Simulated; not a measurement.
input.yaml

```yaml
crystal:
  lattice:
    - [-1.3840607961, 1.6812390181, 1.2336592477]
    - [1.6812390181, -1.3840607961, 1.2336592477]
    - [2.8667230548, 2.8667230548, -0.6893767899]
  atoms:
    - { symbol: Ni, position: [0.0416714727, 0.9583285273, 1.0], spin: 0.697 }
    - { symbol: Ni, position: [0.7083285273, 0.2916714727, 0.5], spin: 0.697 }
hamiltonian:
  xc: revpbe
  pseudopotentials:
    kind: paw
    paw:
      Ni: "pseudopotentials/Ni.paw"
basis:
  ecutwfc: 420
  fft_grid_basis: typed
kpoints:
  mp_grid: { grid: [24, 24, 13], shift: [0, 0, 0] }
magnetization:
  spin_polarized: true
scf:
  occupations: { method: fermi_dirac, width: 0.05 }
output:
  write_density: true
  write_potential: true
  elf: true
  volumetric_format: npy
```

Terminal output

```
Engine: dft, aarch64-unknown-linux-gnu
Pseudopotentials: kind: paw
Pseudopotential: Ni, paw, valence charge 18, recommended cutoff 420 eV (normal) 
Functional definition: revPBE
  parameter kappa = 1.245
  parameter beta = 0.06672455060314922
  exchange = pbe_x(kappa = kappa, mu = beta*pi^2/3)
  correlation = pbe_c(beta = beta)
Crystal: 2 atoms, lattice volume = 22.309 Å³
Basis set: ecut = 420 eV, 427 PW (Γ)
Bands: 23, of which v1, the nominal top of the filled ones, is band 18 counted from 1 (17 counted from 0)
Symmetry: 4 space group operations
Space group: C2/c (ITA 15), of the structure as read, at distance tolerance 2.8e-5 Å
Magnetic group: BNS 15.85 (UNI 92), of the structure as read, at distance tolerance 2.8e-5 Å
k-points: 1957 of 7488
Non-local potential: Ni, projectors of the file, l = 0: 3, l = 1: 2, l = 2: 3, l = 3: 1
PAW form: soft (Blöchl's): semilocal exchange-correlation on the pseudo side does not see the compensation charge
PAW frozen core: Ni, regenerated for the run's functional, and the local potential with it (the file was generated under x = pbe(κ = 0.804, μ = 0.2195149727645171), c = pbe(β = 0.06672455060314922))
PAW one-centre angular grid: Ni, 590 points (default); XC on 64 Gauss nodes
Initial density: superposition of atomic densities (chi_scale 0.1, normalization cell)
Starting moments: Σ|m| = 1.394 μB on 2 of 2 sites
Initial wavefunctions: pseudopotential atomic-orbital guess
Functional: x = revpbe(κ = 1.245, μ = 0.2195149727645171), c = pbe(β = 0.06672455060314922)
iter 1 solved again at ethr=2.09e-3 eV; its pass at ethr=3.10e-3 eV (dr2=7.53e-1 eV) is discarded
SCF iter   1: F=—  HF=-11685.001307 eV  |F-HF|=—  |Δ(HF+E_count)|=         —  Δρ=8.32e-2 (↑1.74e-2 ↓8.32e-2)  dr2=7.52e-1  dr2_m=4.78e-1  M=1.756 μB ∫|m|=1.851 μB  β_m=0.30  ethr=2.09e-3  ⟨swp⟩=1.0  Hψ=456601  notcnv=0
Mixer restart at iter 1: flushing history
SCF iter   2: F=—  HF=-11684.984500 eV  |F-HF|=—  |Δ(HF+E_count)|=   1.68e-2  Δρ=3.47e-2 (↑3.47e-2 ↓2.00e-2)  dr2=2.99e-2  dr2_m=1.39e-1  M=1.625 μB ∫|m|=1.746 μB  β_m=0.35  ethr=2.09e-3  ⟨swp⟩=2.2  Hψ=138775  notcnv=0
SCF iter   3: F=—  HF=-11685.637289 eV  |F-HF|=—  |Δ(HF+E_count)|=   6.53e-1  Δρ=2.05e-2 (↑2.05e-2 ↓4.46e-3)  dr2=3.51e-2  dr2_m=2.39e-2  M=1.528 μB ∫|m|=1.672 μB  β_m=0.53  ethr=8.31e-5  ⟨swp⟩=2.5  Hψ=188626  notcnv=0  defer=53
SCF iter   4: F=—  HF=-11686.357196 eV  |F-HF|=—  |Δ(HF+E_count)|=   7.20e-1  Δρ=2.00e-2 (↑1.01e-2 ↓2.00e-2)  dr2=1.14e-1  dr2_m=7.27e-3  M=1.373 μB ∫|m|=1.554 μB  β_m=0.55  ethr=8.31e-5  ⟨swp⟩=2.7  Hψ=172512  notcnv=0  defer=128
SCF iter   5: F=—  HF=-11686.519924 eV  |F-HF|=—  |Δ(HF+E_count)|=   1.63e-1  Δρ=3.12e-3 (↑1.08e-3 ↓3.12e-3)  dr2=4.00e-4  dr2_m=8.51e-4  M=1.347 μB ∫|m|=1.533 μB  β_m=0.73  ethr=8.31e-5  ⟨swp⟩=2.6  Hψ=182545  notcnv=0  defer=514
SCF iter   6: F=—  HF=-11686.553267 eV  |F-HF|=—  |Δ(HF+E_count)|=   3.33e-2  Δρ=8.22e-4 (↑8.22e-4 ↓2.95e-4)  dr2=1.40e-4  dr2_m=3.50e-5  M=1.320 μB ∫|m|=1.514 μB  β_m=0.86  ethr=1.11e-6  ⟨swp⟩=2.0  Hψ=186446  notcnv=0  defer=608
SCF iter   7: F=—  HF=-11686.554011 eV  |F-HF|=—  |Δ(HF+E_count)|=   7.44e-4  Δρ=6.01e-4 (↑6.01e-4 ↓5.66e-4)  dr2=1.82e-4  dr2_m=1.48e-7  M=1.315 μB ∫|m|=1.512 μB  β_m=0.81  ethr=3.88e-7  ⟨swp⟩=2.0  Hψ=163492  notcnv=0  defer=757
SCF iter   8: F=—  HF=-11686.554060 eV  |F-HF|=—  |Δ(HF+E_count)|=   4.85e-5  Δρ=1.84e-4 (↑1.84e-4 ↓1.14e-4)  dr2=1.16e-5  dr2_m=2.67e-7  M=1.316 μB ∫|m|=1.512 μB  β_m=0.91  ethr=3.88e-7  ⟨swp⟩=2.0  Hψ=122238  notcnv=0  defer=751
SCF iter   9: F=—  HF=-11686.554075 eV  |F-HF|=—  |Δ(HF+E_count)|=   1.46e-5  Δρ=8.18e-5 (↑8.18e-5 ↓7.65e-5)  dr2=3.31e-6  dr2_m=5.75e-9  M=1.316 μB ∫|m|=1.512 μB  β_m=0.95  ethr=3.22e-8  ⟨swp⟩=2.1  Hψ=123100  notcnv=0  defer=748
SCF iter  10: F=—  HF=-11686.554076 eV  |F-HF|=—  |Δ(HF+E_count)|=   1.22e-6  Δρ=1.14e-5 (↑1.14e-5 ↓6.55e-6)  dr2=4.18e-8  dr2_m=1.56e-9  M=1.316 μB ∫|m|=1.512 μB  β_m=0.98  ethr=9.19e-9  ⟨swp⟩=2.0  Hψ=124596  notcnv=0  defer=734
SCF iter  11: F=-11686.554076 eV  HF=-11686.554076 eV  |F-HF|=6.73e-11  |Δ(HF+E_count)|=   3.27e-8  Δρ=1.09e-6 (↑7.40e-7 ↓1.09e-6)  dr2=1.20e-10  dr2_m=8.61e-11  M=1.316 μB ∫|m|=1.512 μB  ethr=1.16e-10  ⟨swp⟩=2.3  Hψ=268553  notcnv=0
SCF 1 converged in 11 iterations: F = -11686.554076 eV  dr2 = 1.20e-10
SCF converged after 11 iterations
Magnetization: 1.3160 μB (18.6580 up, 17.3420 down)
Absolute magnetization: 1.5133 μB (∫|ρ↑−ρ↓|, with the PAW one-centre terms)
Spin contamination: 0.0159 ħ² per cell (⟨S²⟩ above its minimum at these occupations)
Per-site moments (μB) at R_I (Å): [(0.6997670819322066, 1.0324129294627964), (0.6997670819322065, 1.0324129294627964)]
Free energy (F): -11686.554076 eV
Harris-Foulkes:  -11686.554076 eV  (|F-HF|=6.73e-11)
Internal energy: -11686.518299 eV  (E = F + TS)
E sigma→0 (E₀):  -11686.536187 eV
Entropy (-TS):   -0.035777 eV (-17.889 meV/atom)
Fermi energy:    17.758230 eV
--- Per-component energies (eV) ---
  E_band       = -583.793654
  E_kinetic    = 562.918031
  E_local      = -6958.100381  (includes V_loc(G=0)·N_el)
  E_nonlocal   = 1271.790616
  E_hartree    = 2904.213436
  E_xc         = -169.073463
  E_vxc        = -217.801122  (∫ρ·V_xc dr)
  E_paw        = -3267.518843  (= ΣΔE_a)
  E_vpaw       = -1051.029550  (= ΣTr[D̂ρ^β])
  E_aug_tail   = 0.001035  (compensation charges beyond the density's cutoff)
  E_ewald      = -6030.685765
  E_core_change = -0.062964  (= ΣΔE_core)
  E_smearing   = -0.035777  (= −TS)
  E_closure    = -0.000000  (closes the sum)
  Σ components = -11686.554076   (vs F -11686.554076, Δ=0.00e0)
--- Band table (eV; the first three rows and the last of 3914) ---
  k-point 0 ↑: bands = ["-86.0167", "-85.9879", "-46.4135", "-46.2651", "-46.2651", "-46.2373", "-46.2373", "-46.2189", "8.7825", "12.9619", "15.3147", "15.4183", "15.4185", "15.6736", "15.6737", "16.0798", "16.0800", "16.9837", "16.9837", "17.3167", "23.0782", "39.9438", "41.7370"]
  k-point 1 ↑: bands = ["-86.0163", "-85.9883", "-46.4107", "-46.2647", "-46.2646", "-46.2377", "-46.2377", "-46.2217", "8.8390", "12.9363", "15.3017", "15.4067", "15.4069", "15.6610", "15.6611", "16.1087", "16.1089", "16.9801", "16.9801", "17.0744", "23.4515", "39.9355", "41.7926"]
  k-point 2 ↑: bands = ["-86.0151", "-85.9895", "-46.4025", "-46.2635", "-46.2635", "-46.2389", "-46.2389", "-46.2301", "9.0074", "12.8463", "15.2645", "15.3802", "15.3804", "15.6257", "15.6258", "16.1861", "16.1862", "16.5135", "16.9676", "16.9676", "24.4176", "39.7998", "40.4807"]
  k-point 1956 ↓: bands = ["-85.1051", "-85.1039", "-45.5734", "-45.5692", "-45.4316", "-45.4261", "-45.4237", "-45.4164", "13.5753", "13.6794", "14.9272", "14.9946", "16.7749", "16.9962", "17.1478", "17.5674", "17.9774", "17.9893", "18.9893", "19.5093", "24.6217", "24.6311", "35.1997"]
```

The run behind this (2 atoms in its input) took 81 s of wall time on 2 threads of Arm Neoverse V2. The host was shared with other jobs. The program was a development build.
